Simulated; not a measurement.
LaVO₃, a known structure type with other elements, at an estimated volume

```
CELL_PARAMETERS angstrom
3.96538 0.00000 0.00000
0.00000 3.96538 0.00000
0.00000 0.00000 3.96538
ATOMIC_POSITIONS crystal
La 0.00000 0.00000 0.00000
O 0.50000 0.50000 0.00000
O 0.00000 0.50000 0.50000
O 0.50000 0.00000 0.50000
V 0.50000 0.50000 0.50000
```

Method: r2SCAN, spin-orbit coupling; PAW, plane waves to 500 eV, 6×6×6 Γ-centred mesh, fermi-dirac occupations (width 0.1 eV), atoms fixed.

Magnetic state (reached from a saved solution, and it need not be the lowest): V5 along (1.00, 0.00, 0.00).

(1) Are the atoms at rest?

(2) Which element gives electrons and which takes them?

(3) What does the stress say?

(4) Metal or insulator?

Origin: a known structure type with other elements, at an estimated volume, so it need not be a known compound. Caveats: semilocal functionals often miss the gap of such magnets.

## Answers

(1) The forces vanish by the symmetry of the sites.

(2) Bader charges in e: La +2.15, V +1.93, O -1.36. In the mean La gives up most and O takes most.

(3) The pressure is -8.9 GPa (compression positive), so with the atoms held at these fractions the cell would first shrink.

(4) It is a metal, with about 2.9 states/eV a cell as the mean within 0.25 eV of the Fermi level, mostly V d (76 %) and O p (16 %).

The run behind this (5 atoms in its input) took 1.9 min (wall time) on 2 threads (processor not recorded). The program was a development build.
